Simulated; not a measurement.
# A sheet of GaAsCl₂ under strain

A free-standing layer, 4 atoms in a cell of 4.116 × 4.116 Å at 120° (chair type), 5.08 Å between its outer nuclei, built from a prototype, its stability not tested in these runs. The program: PBE+D3(BJ), PAW, 420 eV, 9×9×1 mesh. It is strained by x per cent equally along both axes, atoms relaxed; y is the tensile stress along x per length. The small cell can't ripple, as a free sheet would under compression.

```tsv
x (%)	y (N/m)
-4.0	-2.48
-2.0	?
0.0	-0.01
2.0	0.91
4.0	1.63
7.0	2.42
```

**Question.** Fit y = c1 x + c2 x² to the other rows, give the stiffness, and predict the missing row.

**Answer.** Least squares on the rows shown. y = 0.5166 x − 0.02483 x². The stiffness C11 + C12 is 100 c1 = 52 N/m. At x = -2.0 the fit asked for gives -1.13 N/m. The run gave -1.13 N/m, the same to the digits shown.

Timing: 6 of the runs behind this (inputs of 4 atoms) needed 41 to 79 s of wall time each (median 57 s), on one thread (processor not recorded). The program was a development build.
